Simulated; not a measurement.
# Two states of VF2

```
CELL_PARAMETERS angstrom
4.88116 0.00000 0.00000
0.00000 4.88116 0.00000
0.00000 0.00000 3.20864
ATOMIC_POSITIONS crystal
V 0.00000 0.00000 0.00000
V 0.50000 0.50000 0.50000
F 0.30400 0.30400 0.00000
F 0.69600 0.69600 0.00000
F 0.80400 0.19600 0.50000
F 0.19600 0.80400 0.50000
```

Method: PBE, with U_eff = 1.51 eV on V d (all-electron-ortho-atomic projectors); PAW, plane waves to 420 eV, 5×5×7 Γ-centred mesh, fermi-dirac occupations (width 0.0164 eV), atoms fixed.

State A: V1 up, V2 down (collinear spin). State B: V1 up, V2 up (collinear spin).

Question: Which state is lower, and how do they differ?

Answer: They are level within 1 meV an atom.

| state | free energy (meV/atom) | largest moment in a small sphere (μB) | net moment (μB/cell) | gap on mesh (eV) | pressure (GPa) | largest force (eV/Å) |
| --- | --- | --- | --- | --- | --- | --- |
| A | 0.0 | 2.26 | 0.00 | 2.17 | 2.0 | 0.01 |
| B | 0.6 | 2.28 | 6.00 | 1.41 | 2.2 | 0.01 |

Origin: a known structure type with other elements, at an estimated volume, so it need not be a known compound. Caveats: an odd or shifted mesh can miss the band edges, so this level's true gap may be smaller.

Cost: of two timed runs behind this (inputs of 6 atoms), the shorter needed 35 s of wall time and the longer 41 s, on one thread (processor not recorded). The program was a development build.
